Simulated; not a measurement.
The system is AlP.

```
Al P
1.0
     0.00000    2.82125    2.82125
     2.82125    0.00000    2.82125
     2.82125    2.82125    0.00000
Al P
1 1
Direct
  0.50000 0.50000 0.50000
  0.00000 0.00000 0.00000
```

The cell was built by a generator and needn't be a form met in nature.

| Item | Value |
| --- | --- |
| Program | unnamed code |
| Task | relaxation of cell and atoms |
| Functional | BLYP |
| Potentials or basis | built-in PAW |
| Cutoff | 420 eV (not typed: the program's choice for these potentials) |
| k mesh | 8 × 8 × 8 |
| Occupations | fermi-dirac, width 0.05 eV |
| Spin | no spin polarisation |

At the start: volume 22.46 Å³/atom.

Problem. Where does the relaxation end?

Solution. It ends after 6 steps and the volume is 17.12 Å³/atom (-23.8 %); space group Fm-3m (No. 225, to 0.05 Å).

The path:
```csv
step,energy change (eV),largest force (eV/Å),volume (Å³)
1,0.0000,0.0000,44.91
2,-0.4177,0.0000,38.66
3,-0.5299,0.0000,33.01
4,-0.5420,0.0000,34.39
5,-0.5422,0.0000,34.24
6,-0.5415,0.0000,34.24
```

Final structure:
```
Al P
1.0
     0.00000    2.57728    2.57728
     2.57728    0.00000    2.57728
     2.57728    2.57728    0.00000
Al P
1 1
Direct
  0.50000 0.50000 0.50000
  0.00000 0.00000 0.00000
```

Caveat: the volume moved by over 15 %; the plane-wave basis is chosen anew once the cell has moved, so the energies of steps on either side of that aren't comparable; the PAW data sets come from PBE, with cores solved anew for the run's functional, which leaves a small shift of forces and pressure.

Run time: the BLYP cell relaxation behind this (2 atoms in its input) took 1.2 s of wall time on 2 threads of AMD EPYC 9R45 (Zen 5), with a peak memory of 0.37 GiB. The command was `dft run input.yaml --threads 2 --pin off --max-ram 5632MiB --backend cpu --events-out ev --progress --plain --runs-dir out`. The host was shared, so the time is rough. The program was a development build.
